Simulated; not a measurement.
# Structures of BeGe: which is lowest?

Plane-wave DFT with scalar-relativistic PAW potentials, cutoff 420 eV, Γ-centred meshes chosen by cell and gap, Gaussian smearing with energies taken to zero width. Every cell was relaxed (cell and atoms) in a run of its own, within the symmetry of its start. Functional: PBE.

Relaxed structures (starts from databases or built by putting these elements on another compound's sites):
A. Cmcm, 4 atoms in the computed cell, a = 3.726 Å, b = 6.681 Å, c = 4.447 Å; sites (symmetry × multiplicity) Be 2/m.. × 4, Ge m2m × 4; start: built
B. P6_3/mmc, 4 atoms in the computed cell, a = 3.976 Å, c = 4.869 Å; sites (symmetry × multiplicity) Be -6m2 × 2, Ge -6m2 × 2; start: built
C. Fm-3m, 2 atoms in the computed cell, a = 4.853 Å; sites (symmetry × multiplicity) Be m-3m × 4, Ge m-3m × 4; start: built

Q: Rank them by energy. Could pressure change the order?

A:
| structure | group | E − E(lowest) (meV/atom) | V (Å³/atom) | gap on mesh (eV) |
| --- | --- | --- | --- | --- |
| A | Cmcm | 0.0 | 13.84 | 0.00 |
| B | P6_3/mmc | 260 | 16.66 | 0.00 |
| C | Fm-3m | 272 | 14.29 | 0.00 |

A is lowest, 260 meV/atom under B. The lowest is also the densest of these, so pressure wouldn't bring one of the others in at first order. Other structures may lie lower than all of these, and vibrations aren't counted.

Cost: 4 timed runs behind this (PBE cell relaxation; inputs of 2 to 4 atoms) needed 17 s to 4.5 min of wall time each, on one thread of Arm Neoverse V1. Launch command: `dft run input.yaml --threads 1 --pin off --max-ram 2560MiB --backend cpu --events-out ev --progress --plain --runs-dir out`. The hosts were shared with other jobs. The program was a development build.
